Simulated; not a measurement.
Working through a comparison of enthalpies under pressure of two structures of Li3Mg

Computed with an electronic-structure code, Python API.

The cells in order, each with its output:

**Cell 1**
```python
import warnings

import dft
import numpy as np
from tabulate import tabulate

config = {
    "xc": "PBEsol",
    "cutoff_ev": 500,
    "k_spacing": 0.3,
    "smearing": "fermi_dirac",
    "width_ev": 0.05,
}
```

**Cell 2**
```python
def fe3al(first, second, a):
    return (
        dft.Lattice.fcc(a)
        .space_group(225)
        .atom(first, (0, 0, 0))
        .atom(second, (0.5, 0.5, 0.5))
        .atom(second, (0.25, 0.25, 0.25))
        .primitive()
    )
```

**Cell 3**
```python
def reo3(A, B, a):
    return (
        dft.Lattice.cubic(a)
        .space_group(221)
        .atom(A, (0, 0, 0))
        .atom(B, (0.5, 0, 0))
    )
```

**Cell 4**
```python
def solve(name, crystal, pressure=0.0):
    calc = (
        crystal.calculation()
        .functional(config["xc"])
        .mixing("broyden")
        .scf(algorithm="direct_min")
        .basis(config["cutoff_ev"])
        .kpoints(spacing=config["k_spacing"])
        .occupations(config["smearing"], width=config["width_ev"])
    )
    calc = calc.relax(force_tolerance=0.02, cell=True, pressure=pressure)
    return calc.run(threads=1)
```

**Cell 5**
```python
def volume_per_atom(outcome):
    return abs(np.linalg.det(outcome.lattice.cell_ang)) / len(outcome.lattice.sites)
```

**Cell 6**
```python
warnings.simplefilter("ignore", dft.DeckWarning)
```

**Cell 7**
```python
phases = {}
phases["Fe3Al"] = fe3al("Mg", "Li", 6.83)
phases["ReO3"] = reo3("Mg", "Li", 4.7)
```

**Cell 8**
```python
# enthalpy per atom at each pressure
pressures = [0, 5, 10, 20]
enthalpy, volume = {name: [] for name in phases}, {name: [] for name in phases}
for p in pressures:
    for name, crystal in phases.items():
        o = solve(name, crystal, pressure=p)
        volume[name].append(volume_per_atom(o))
        enthalpy[name].append(o.report["energy_sigma0_ev"] / len(o.lattice.sites) + p * volume[name][-1] / 160.21766)
gap = np.array(enthalpy["ReO3"]) - np.array(enthalpy["Fe3Al"])
rows = [(p, va, vb, 1000 * d) for p, va, vb, d in zip(pressures, volume["Fe3Al"], volume["ReO3"], gap)]
print(tabulate(rows, headers=["P (GPa)", "V Fe3Al (A^3/atom)", "V ReO3 (A^3/atom)", "H(ReO3) - H(Fe3Al) (meV/atom)"], floatfmt=".4f", tablefmt="plain"))
crossings = [p0 - g0 * (p1 - p0) / (g1 - g0) for p0, p1, g0, g1 in zip(pressures, pressures[1:], gap, gap[1:]) if g0 * g1 < 0]
print("crossing near", [round(float(p), 1) for p in crossings], "GPa") if crossings else print("no crossing in this range")
```
Output:
```text
  P (GPa)    V Fe3Al (A^3/atom)    V ReO3 (A^3/atom)    H(ReO3) - H(Fe3Al) (meV/atom)
        0               19.9856              43.1871                         662.4149
        5               16.5805              28.3557                        1155.8875
       10               14.7395              23.3851                        1468.8123
       20               12.5914              18.4928                        1909.5864
no crossing in this range
```

Caveats:
- These settings explore the input space; cutoff and mesh may be short of convergence.
- At a fixed pressure a relaxation lowers the enthalpy F + PV, while F alone can rise.
- For the metals among these phases the mesh is modest: differences between phases can be off by up to 40 meV an atom.
- Only these two structures are compared, at zero temperature and with their symmetry kept; either may be hypothetical, and another phase may be lower than both. Differences under about 40 meV an atom lie within the error of mesh and functional.
- The cells are prototypes set up for this calculation and needn't exist.
- Timing: 94 s on 1 thread of AMD EPYC 7R43 64-Core Processor (Zen 3), on a shared host, peak memory 0.51 GiB.
